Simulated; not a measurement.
## Guessed and relaxed cells of BeTe₂

The guess for BeTe₂ was made by a generator: random cell by space group and Wyckoff sites (P3m1, No. 156). Lengths were set from tabulated atomic sizes, so they are only a guess.

start:

Space group P3m1 (No. 156). a = 4.094 Å, b = 4.094 Å, c = 5.827 Å, α = 90.00°, β = 90.00°, γ = 120.00°
```
atom  site  symmetry       x       y       z
  Be    1b       3m. 0.3333  0.6667  0.1254
  Te    1b       3m. 0.3333  0.6667  0.4356
  Te    1a       3m. 0.0000  0.0000  0.5946
```

Computed with DFT PBE, scalar-relativistic, plane waves, PAW. Cutoff 420 eV, Gaussian smearing, Γ-centred meshes. Cell and atoms relax first on a coarse mesh, the cell is then made exact in the group found at 0.06 to 0.08 Å, and last on a converged mesh; the steps can't lower the symmetry of their start. No spin polarisation.

end:

Space group P3m1 (No. 156). a = 3.536 Å, b = 3.536 Å, c = 8.152 Å, α = 90.00°, β = 90.00°, γ = 120.00°
| atom | site | symmetry | x | y | z |
| --- | --- | --- | --- | --- | --- |
| Be | 1b | 3m. | 0.3333 | 0.6667 | 0.0075 |
| Te | 1b | 3m. | 0.3333 | 0.6667 | 0.2998 |
| Te | 1a | 3m. | 0.0000 | 0.0000 | 0.8482 |

The symmetry stays P3m1 (No. 156). The volume per atom grows by 4.3 %, from 28.2 to 29.4 Å³. The shortest distance goes from 1.81 Å (Be–Te) to 2.38 Å (Be–Te). The ratio c/a of the conventional cell changes by a factor of 1.62. The end is written in a standard setting, so origin, axes and order of atoms can differ from the start's.

```
Volume per atom                            : 29.4 Å³
Density                                    : 5.0 g/cm³
Energy over the elements                   : +0.01 eV/atom
Gap on the 12×12×6 mesh of the 3-atom cell : 0 eV (a metal)
```

Formation energies are uncorrected and refer to the elements' standard structures at the same level. The formation energy is too near zero to say whether this cell lies below the elements.

The last run used Gaussian smearing of 0.10 eV. For metals, differences of a few meV/atom aren't resolved. Weakly bound directions are ill-defined at this level, which has no dispersion term. Spin–orbit coupling, which can matter for Te, is left out. The reference form of Te is held partly by dispersion forces, which this level lacks. A structure relaxed within its symmetry needn't be a true minimum. Another cell of the same search, in Ibam, lies 132 meV/atom lower, so this cell isn't the stable form at this level.

Run times: 4 of the runs behind this (inputs of 3 to 6 atoms; 1 unconverged or failed) lasted 9.3 s to 2.4 min of wall time each, on one thread of AMD EPYC 9R45 (Zen 5). Launch command: `dft run input.yaml --threads 1 --pin off --max-ram 2560MiB --backend cpu --events-out ev --progress --plain --runs-dir out`. The hosts were shared with other jobs. The program was a development build.
